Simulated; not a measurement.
# Calculated with an electronic-structure code: MnNiO₃, settings compared

The input file (plane waves):

```yaml
crystal:
  lattice:
    - [2.55636322, 4.42774969, 0.0]
    - [-2.55636322, 4.42774969, 0.0]
    - [0.0, -2.95183279, 4.57722873]
  atoms:
    - { symbol: Ni, position: [0.2871, 0.2871, 0.8613] }
    - { symbol: Ni, position: [0.7871, 0.7871, 0.3613] }
    - { symbol: Mn, position: [0.0, 0.0, 0.0] }
    - { symbol: Mn, position: [0.5, 0.5, 0.5] }
    - { symbol: O, position: [0.109, 0.3638, 0.1923] }
    - { symbol: O, position: [0.7195, 0.109, 0.1923] }
    - { symbol: O, position: [0.3638, 0.7195, 0.1923] }
    - { symbol: O, position: [0.2195, 0.8638, 0.6923] }
    - { symbol: O, position: [0.8638, 0.609, 0.6923] }
    - { symbol: O, position: [0.609, 0.2195, 0.6923] }
  symmetry: { tolerance: 0.0003 }
kpoints:
  mp_grid: { grid: [4, 4, 4], shift: [0, 0, 0] }
magnetization:
  spin_polarized: false
scf:
  occupations: { method: fermi_dirac, width: 0.0278 }
hamiltonian:
  pseudopotentials: { kind: paw }
  xc: r2scan
total_charge: -2
basis:
  ecutwfc: 500
output:
  forces: true
  stress: true
  eigenvalues: true
```

Launch command:

```bash
dft run input.yaml --threads 1 --pin off --max-ram 2560MiB --backend cpu --events-out ev --progress --plain --runs-dir out
```

Origin of the cell: a known structure type with other elements, at an estimated volume, so it need not be a known compound.

Output of this run (shortened):

```
Warning: crystal.lattice misses the space group found at crystal.symmetry.tolerance 3.0e-4 in a digit that the deck types, which is why this is a warning: making the lattice exact moves one o […]
Pseudopotentials: kind: paw
Pseudopotential: Ni, paw, valence charge 18, recommended cutoff 500 eV (meta_gga), Ni.paw
Pseudopotential: Mn, paw, valence charge 15, recommended cutoff 500 eV (meta_gga), Mn.paw
Pseudopotential: O, paw, valence charge 6, recommended cutoff 500 eV (meta_gga), O.paw
Functional definition: r2SCAN
  exchange = r2scan_x(k0 = k0, k1 = k1, a1 = a1)
  correlation = r2scan_c
Crystal: 10 atoms, lattice volume = 103.619 Å³
Basis set: ecut = 500 eV, 2615 PW (Γ), exchange–correlation on 160×160×160 points (64 copies of the dense FFT grid, shifted against one another)
Bands: 63, of which v1, the nominal top of the filled ones, is band 52 counted from 1 (51 counted from 0)
[… 12 lines left out …]
Initial density: superposition of atomic densities (neutral atoms scaled as one to the charged cell's electrons: chi_scale 0, normalization atom), corrected by the library's trained network
Functional: x = r2scan, c = r2scan; τ floored in thin density (d = 2e-4 eV/Å³)
SCF iter   1: F=—  HF=-22891.768261 eV  Δρ=4.16e-1  dr2=1.59e2  dr2_τ=1.93e0
SCF iter   2: F=—  HF=-22944.027188 eV  Δρ=6.17e-1  dr2=3.25e2  dr2_τ=2.42e0  defer=15  recentre
SCF iter   3: F=—  HF=-22891.296301 eV  Δρ=3.46e-1  dr2=1.29e2  dr2_τ=1.66e0  defer=19
SCF iter   4: F=—  HF=-22888.092641 eV  Δρ=3.08e-1  dr2=9.86e1  dr2_τ=1.00e0  defer=30
SCF iter   5: F=—  HF=-22884.687190 eV  Δρ=2.32e-1  dr2=5.54e1  dr2_τ=3.91e-1  defer=32
[… 8 lines left out …]
SCF iter  14: F=—  HF=-22883.543555 eV  Δρ=1.09e-4  dr2=1.14e-5  dr2_τ=1.42e-7  defer=31
SCF iter  15: F=—  HF=-22883.543555 eV  Δρ=1.12e-4  dr2=1.26e-5  dr2_τ=8.69e-8  defer=31
SCF iter  16: F=—  HF=-22883.543555 eV  Δρ=5.93e-5  dr2=3.65e-6  dr2_τ=3.61e-8  defer=31
SCF iter  17: F=—  HF=-22883.543555 eV  Δρ=1.07e-5  dr2=1.17e-7  dr2_τ=1.70e-9  defer=31
SCF iter  18: F=-22883.543555 eV  HF=-22883.543555 eV  Δρ=1.47e-6  dr2=1.72e-9  dr2_τ=3.17e-11
SCF 1 converged in 18 iterations: F = -22883.543555 eV  dr2 = 1.72e-9
SCF converged after 18 iterations
Free energy (F): -22883.543555 eV
Harris-Foulkes:  -22883.543555 eV  (|F-HF|=1.43e-9)
Internal energy: -22883.512838 eV  (E = F + TS)
E sigma→0 (E₀):  -22883.528196 eV
Entropy (-TS):   -0.030717 eV (-3.072 meV/atom)
Fermi energy:    11.008990 eV
--- Per-component energies (eV) ---
  E_band       = -1472.696521
  E_kinetic    = 2240.069211
  E_local      = -14644.777931  (includes V_loc(G=0)·N_el)
  E_nonlocal   = 2089.470403
  E_hartree    = 5982.534569
  E_xc         = -824.108013
  E_vxc        = -1198.121260  (∫ρ·V_xc dr)
  E_paw        = -6887.000052  (= ΣΔE_a)
  E_vpaw       = -2003.387039  (= ΣTr[D̂ρ^β])
  E_aug_tail   = 0.006517  (compensation charges beyond the density's cutoff)
  E_vtau       = 78.978157  (kinetic-family band-sum trace: ∫τ·v_τ [+ j·A + Jᵃ·Aᵃ] dr)
  E_ewald      = -10838.349673
  E_core_change = -1.357869  (= ΣΔE_core)
  E_smearing   = -0.030717  (= −TS)
  E_deformation_potential = -36.111053  (in the stress; not in F)
  Σ components = -22883.543555   (vs F -22883.543555, Δ=0.00e0)
--- Forces (eV/Å), atoms counted from 1 ---
[… 5 lines left out …]
  atom   6  O      0.004567    -0.350551    -0.181118
  atom   7  O      0.301302     0.179231    -0.181118
  atom   8  O     -0.301302     0.179231    -0.181118
  atom   9  O      0.305870     0.171320    -0.181118
  atom  10  O     -0.004567    -0.350551    -0.181118
  max |Σ_I F_I| component: 1.93e-5 eV/Å
--- Stress (GPa, compression-positive) ---
      -29.376006      -0.000000      -0.000000
       -0.000000     -29.376006       0.000000
       -0.000000       0.000000     -28.567281
  P = ⅓ Tr σ = -29.1064 GPa (-291.064 kbar)
```

The same input was run again with these changes:

1. `scf.eigensolver.kind` default → davidson; `basis.precision` default → f64; `scf.n_extra_bands` default → 2
2. `magnetization` { spin_polarized: false } → { spin_polarized: true } (starts: flip); `hamiltonian.hubbard` default → { sites: [{ species: Ni, l: d, u_eff: 5.0 }], double_counting: fll }; typed moments: none
3. `basis.ecutrho_ratio` default → 9; `total_charge` -2 → -1
4. `scf.initial_density.chi_scale` default → 0.3; `scf.n_extra_bands` default → 4

```json
{"run": "base", "end": "converged", "SCF iterations": "18", "P (GPa)": "–", "max force component (eV/Å)": "1.399", "gap on mesh (eV)": "none", "moment (μB)": "–", "ΔE(σ→0) (meV/atom)": "0"}
{"run": "1", "end": "converged", "SCF iterations": "24", "P (GPa)": "–", "max force component (eV/Å)": "1.399", "gap on mesh (eV)": "none", "moment (μB)": "–", "ΔE(σ→0) (meV/atom)": "0.00"}
{"run": "2", "end": "converged", "SCF iterations": "25", "P (GPa)": "–", "max force component (eV/Å)": "2.187", "gap on mesh (eV)": "none", "moment (μB)": "12.00", "ΔE(σ→0) (meV/atom)": "–"}
{"run": "3", "end": "converged", "SCF iterations": "13", "P (GPa)": "–", "max force component (eV/Å)": "1.426", "gap on mesh (eV)": "–", "moment (μB)": "–", "ΔE(σ→0) (meV/atom)": "–"}
{"run": "4", "end": "converged", "SCF iterations": "19", "P (GPa)": "–", "max force component (eV/Å)": "1.399", "gap on mesh (eV)": "none", "moment (μB)": "–", "ΔE(σ→0) (meV/atom)": "0.00"}
```

Energies are compared only where functional, datasets, charge and starting cell are the same.

Caveats of the base run: charged cell with a uniform background, whose pressure depends on convention; no spin polarisation, so a magnetic state may lie lower; the given cell is far from equilibrium, with atoms too close or a volume far off; the k mesh is coarse if the cell is a metal.

Run 2: one start, so the magnetic state may not be the lowest; spin is on but no moment was typed.

The base run took 17 s of wall time on 1 CPU thread(s) of a shared host, from the program's own first density.
